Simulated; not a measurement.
## Electric field gradients in HgTe₂

Computed with an electronic-structure code, DFT PBE, scalar-relativistic, plane waves, PAW. Settings: 420 eV plane-wave cutoff, Γ-centred 10×10×8 mesh, Fermi-Dirac smearing of 0.15 eV. No spin polarisation.

Relaxed structure:
```
CELL_PARAMETERS angstrom
3.18107 -3.22799 -0.39827
3.18107 3.22799 -0.39827
-2.29208 0.00000 5.68081
ATOMIC_POSITIONS crystal
Hg 0.00000 0.00000 0.00000
Te 0.48550 0.48550 0.24863
Te 0.51450 0.51450 0.75137
```

The cell was built by swapping an element in a database structure (itself possibly hypothetical) and relaxing; it need not be the stable form of this composition. In a metal these results depend on the k mesh and the smearing. Spin–orbit coupling is left out, which matters for gradients at heavy nuclei.

Problem. Give V_zz (10²¹ V/m²) and the asymmetry η at each distinct site.

Solution.
```csv
atom,V_zz,η
Hg (atom 1),-45.44,0.47
Te (atom 2),-56.25,0.58
```

Cost: 1 run of about 0.61 core-minutes, on Arm Neoverse V2 (shared hosts).